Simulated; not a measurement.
Put Mg3O2 in P-3m1 (No. 164): Mg on 2d and 1a; O on 2d. This trial cell of Mg3O2 was written down by chemical analogy.

Method: DFT PBE, scalar-relativistic, plane waves, PAW. Cutoff 420 eV, Γ-centred mesh, Gaussian smearing, no spin polarisation.

The zero of energy is the elements' standard structures at the same level (O₂ as a molecule); no fitted shifts are applied.

Task: Give the relaxed lattice parameters and positions.

Result:

Space group P-3m1 (No. 164). a = 3.045 Å, b = 3.045 Å, c = 7.485 Å, α = 90.00°, β = 90.00°, γ = 120.00°
```csv
atom,site,symmetry,x,y,z
Mg,2d,3m.,0.6667,0.3333,0.3308
Mg,1a,-3m.,0.0000,0.0000,0.0000
O,2d,3m.,0.3333,0.6667,0.1628
```

Mg on a site of symmetry 3m is surrounded by 3 O at 2.16 Å; around Mg on a site of symmetry -3m lie 6 O at 2.14 Å; O has 6 Mg at 2.14–2.16 Å. Another local minimum with the same sites may exist.

Task: And its energy and gap?

Result: The energy over the elements is −2.00 eV/atom. The gap on the 12×12×4 mesh of the 5-atom cell is 0 eV (a metal). Whether it is stable depends on the other phases of the system, which aren't compared here.

The last run used Gaussian smearing of 0.10 eV. Symmetry constrained the relaxation, so the result can be a saddle point.

Wall time of the runs with 5 atoms in the input, where recorded: PBE single point (2 runs), 9.1 to 9.2 s each; PBE cell relaxation (2 runs), 16 to 44 s each. They ran on one thread of AMD EPYC (Zen 3). This isn't a like-for-like benchmark. The hosts were shared, and the program was a development build.
